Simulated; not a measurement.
## A strain series on YN (rocksalt): uniaxial along z, other directions held

YN (rocksalt), relaxed with r2SCAN, then strained (uniaxial along z, other directions held; changes of length per length, axes as in the cell below) with the atoms relaxed again within the symmetry that is left. It is cubic, Fm-3m (No. 225); a = 4.896 Å in the conventional setting, 14.67 Å³ an atom. Y has 6 N at 2.45 Å; N has 6 Y at 2.45 Å. No spin polarisation and no zero-point or thermal motion.

```xyz
2
Lattice="0.0000 2.4480 2.4480 2.4480 0.0000 2.4480 2.4480 2.4480 0.0000" Properties=species:S:1:pos:R:3 pbc="T T T"
Y     0.0000    0.0000    0.0000
N     2.4480    2.4480    2.4480
```

Gaps are the least over each mesh (r2SCAN 10×10×10, HSE06 6×6×6 when unstrained) and the special points, which keep their unstrained names; stress is the change from the unstrained cell, compression positive.

```tsv
strain (%)	gap, r2SCAN (eV)	gap, HSE06 (eV)	edges, HSE06	stress along the strain, r2SCAN (GPa)	energy rise, r2SCAN (meV/atom)
-4.94	0.188	0.742	Γ → X	+22.54	45.9
-4.0	0.275	0.822	Γ → X	+17.21	28.9
-2.0	0.441	0.970	Γ → X	+7.59	6.6
-1.0	0.514	1.035	Γ → X	+3.57	1.6
0.0	0.582	1.094	Γ → X	0.00	0.0
+1.0	0.575	1.093	Γ → X	-3.15	1.5
+1.48	0.573	1.093	Γ → X	-4.53	3.2
+2.0	0.571	1.093	Γ → X	-5.93	5.7
+3.0	0.568	1.095	Γ → X	-8.36	12.3
+4.0	0.568	1.099	Γ → X	-10.49	21.0
```

Between zero and the nearest strains the slope of the HSE06 gap against strain is +0.059 eV per percent for negative and -0.002 for positive strain.

The meshes of the hybrids are coarse, so their gaps aren't converged to the digits shown.

Wall times with 2 atoms in the input: r2SCAN single point (10 runs), 2.2 to 6.9 s each on 2 to 4 threads; HSE06 single point (10 runs), 15 to 95 s each on 2 to 4 threads, plus one NVIDIA H100 GPU for 7 of the runs. They ran on 2 to 4 threads of AMD EPYC 7R13 (Zen 3) or Arm Neoverse V1 (where recorded), plus one NVIDIA H100 GPU for 7 of the runs. Each time covers all that its run computed. Some hosts were shared, and the program was a development build.
